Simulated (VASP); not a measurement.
Runs of VASP 6.6.1 on RhO2. The structure is cubic, space group Fm-3m (No. 225). The conventional cell has a = 4.794 Å, b = 4.794 Å, c = 4.794 Å, α = 90.00°, β = 90.00°, γ = 90.00°. Around Rh (site symmetry m-3m) lie 8 O at 2.08 Å. O (site symmetry -43m) has 4 Rh at 2.08 Å as nearest neighbours. The cell comes from a database or a generator and needn't be the stable form of this composition.

```csv
level,potentials or basis,gap on the mesh (eV),pressure (GPa),relaxed volume (Å³/atom)
LDA,"VASP PAW LDA potentials, release 64 (Rh_pv, O)",none,0.0,(b)
PW91,"VASP PAW PBE potentials, release 64 (Rh_pv, O)",none,-0.1,9.87
RPBE,"VASP PAW PBE potentials, release 64 (Rh_pv, O)",none,-0.1,10.10
AM05,"VASP PAW PBE potentials, release 64 (Rh_pv, O)",none,-0.1,9.47
optB88-vdW,"VASP PAW PBE potentials, release 64 (Rh_pv, O)",none,0.0,9.83
PBE,"VASP PAW PBE potentials, release 64 (Rh_pv, O)",none,-0.1,9.86
rev-vdW-DF2,"VASP PAW PBE potentials, release 64 (Rh_pv, O)",none,0.0,9.70
vdW-DF-cx,"VASP PAW PBE potentials, release 64 (Rh_pv, O)",none,0.0,9.56
PBEsol,"VASP PAW PBE potentials, release 64 (Rh_pv, O)",none,-0.1,9.48
revPBE,"VASP PAW PBE potentials, release 64 (Rh_pv, O)",none,-0.1,10.03
BLYP,"VASP PAW PBE potentials, release 64 (Rh_pv, O)",none,0.1,(a)
```

Alike in all rows: task relaxation of cell and atoms; no spin polarisation; cell relaxed; k mesh 10 × 10 × 10; cutoff (eV) 600; smearing fermi-dirac 0.05 eV.

Fill in the values left out.

(a) 10.28; (b) 9.26.

Caveats: an odd number of electrons without spin polarisation forces a metal; a magnetic or distorted state may lie lower; the PAW data sets were made with another functional, which shifts forces and pressure a little (some runs).

A k mesh can miss the band edges, and the runs leave out spin-orbit coupling on Rh.

A gap of «none» marks a metal or a gap under the smearing width.

Time and hardware: 11 timed runs behind this (inputs of 3 atoms) took 32 s to 2.9 min of wall time each (median 50 s), on one MPI rank of Intel Xeon 6975P-C (Granite Rapids). For example: LDA cell relaxation, 32 s; PW91 cell relaxation, 45 s; PBE cell relaxation, 50 s; RPBE cell relaxation, 50 s; optB88-vdW cell relaxation, 2.1 min; BLYP cell relaxation, 2.9 min. Launch command: `mpirun -np 1 vasp_std > vasp.out`. Each time covers all that its run computed. The hosts were shared with other jobs.
